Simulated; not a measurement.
All numbers below come from an electronic-structure code, DFT PBE, scalar-relativistic, plane waves, PAW. Settings: cutoff 420 eV, Γ-centred meshes spaced at most about 0.3 Å⁻¹, and about 0.25 Å⁻¹ or finer for metals (2π included), Gaussian smearing. No spin polarisation in the final relaxations.

Each of these unrelaxed guesses is relaxed in cell and atoms within its symmetry. A guess keeps its type if space group and coordination stay and the shape of the cell changes little (axis ratios within about 15 %, angles within 6°); the volume may change.

1. CaS

```
Ca S
1.0
     3.78900    0.00000    0.00000
    -1.89450    3.28137    0.00000
     0.00000    0.00000    3.68885
Ca S
1 1
Direct
  0.33333 0.66667 0.50000
  0.66667 0.33333 0.00000
```

2. Ge

```
Ge
1.0
     3.04499    1.75803    5.20834
    -3.04499    1.75803    5.20834
     0.00000   -3.51605    5.20834
Ge
10
Direct
  0.75000 0.75000 0.75000
  0.25000 0.25000 0.25000
  0.00000 0.00000 0.00000
  0.50000 0.50000 0.50000
  0.12282 0.37718 0.75000
  0.75000 0.12282 0.37718
  0.37718 0.75000 0.12282
  0.25000 0.87718 0.62282
  0.87718 0.62282 0.25000
  0.62282 0.25000 0.87718
```

3. BAs

```
B As
1.0
     5.60478    0.00000    0.00000
     0.00000    5.60478    0.00000
     0.00000    0.00000    3.05972
B As
4 4
Cartesian
  3.7510 3.7510 1.5299
  0.9486 4.6562 0.7649
  1.8538 1.8538 0.0000
  4.6562 0.9486 2.2948
  4.6562 4.6562 0.0000
  1.8538 3.7510 2.2948
  0.9486 0.9486 1.5299
  3.7510 1.8538 0.7649
```

4. Si

```
Si
1.0
     2.56986   -3.12236    0.00000
     2.56986    3.12236    0.00000
    -2.34135    0.00000    4.66729
Si
4
Cartesian
  2.2551 0.0193 3.6260
  0.5074 -1.1490 2.8840
  2.2910 -1.1490 1.7832
  0.5433 0.0193 1.0413
```

**Question.** Which keep their type?

**Answer.** Guesses 1 and 3 keep their type.

```json
{"guess": "1", "kept": "yes", "start group": "P-6m2", "end group": "P-6m2", "V start (Å³/atom)": "22.9", "V end": "23.7", "b/a and c/a, end over start": "1.00, 0.94", "nearest neighbours start": "Ca 6, S 6", "nearest neighbours end": "Ca 6, S 6"}
{"guess": "2", "kept": "no", "start group": "R-3c", "end group": "R-3c", "V start (Å³/atom)": "16.7", "V end": "20.2", "b/a and c/a, end over start": "1.00, 0.54", "nearest neighbours start": "Ge 3/6", "nearest neighbours end": "Ge 3/5/8"}
{"guess": "3", "kept": "yes", "start group": "P4_12_12", "end group": "P4_12_12", "V start (Å³/atom)": "12.0", "V end": "14.0", "b/a and c/a, end over start": "1.00, 1.04", "nearest neighbours start": "As 4, B 4", "nearest neighbours end": "As 4, B 4"}
{"guess": "4", "kept": "no", "start group": "C2", "end group": "Immm", "V start (Å³/atom)": "18.7", "V end": "17.6", "b/a and c/a, end over start": "-", "nearest neighbours start": "Si 4", "nearest neighbours end": "Si 5"}
```

Neighbours count within 15 % of an atom's shortest distance; end groups are read at 0.02 Å (0.05 Å in metals).

Cells relaxed within their symmetry can be saddle points.

In counts of neighbours, a slash parts the counts of unlike sites.

Timing: 4 of the runs behind this (PBE cell relaxation; inputs of 2 to 10 atoms) took 78 s to 11 min of wall time each, on one thread of AMD EPYC (Zen 3) or Intel Xeon at 2.5 GHz (Skylake/Cascade Lake). Launch command: `dft run input.yaml --threads 1 --pin off --max-ram 2560MiB --backend cpu --events-out ev --progress --plain --runs-dir out`. The hosts were shared, and the program was a development build.
